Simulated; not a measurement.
A crystal relaxed with r2SCAN has space group R-3m:H (No. 166) and a = 4.257 Å, c = 21.042 Å.

```json
{"atom": "Xx", "site": "3a", "x": "0.0000", "y": "0.0000", "z": "0.0000"}
{"atom": "Te", "site": "3b", "x": "0.6667", "y": "0.3333", "z": "0.8333"}
{"atom": "Ca", "site": "6c", "x": "0.3333", "y": "0.6667", "z": "0.9250"}
```

r2SCAN gives an indirect gap of 1.76 eV, from Γ to F; the least direct gap is 2.66 eV at F. With PBE the valence top lies at Γ and the conduction bottom at F, 1.39 eV higher; the smallest vertical gap, at F, is 2.27 eV. Meshes: r2SCAN 8×8×8, PBE 8×8×8.

Q: Which element is Xx?
A. O
B. Se
C. S

A: C. Xx is S: an ordered 4-atom cell of Ca2TeS on the rocksalt lattice (R-3m). Around S lie 6 Ca at 2.92 Å; around Te lie 6 Ca at 3.12 Å; around Ca lie 3 S at 2.92 Å and 3 Te at 3.12 Å.

The cell comes from a prototype generator: it can be a known phase or a hypothetical one. Spin polarisation is off.

No spin-orbit coupling is included; it can move band edges with weight on the heavy atoms by tenths of an eV.

Wall time of the runs with 4 atoms in the input: PBE band structure, 32 s; PBE relaxation, 42 s; r2SCAN single point, 45 s; r2SCAN relaxation, 97 s. They ran on 2 threads (processor not recorded). Each time covers all that its run computed. The program was a development build.
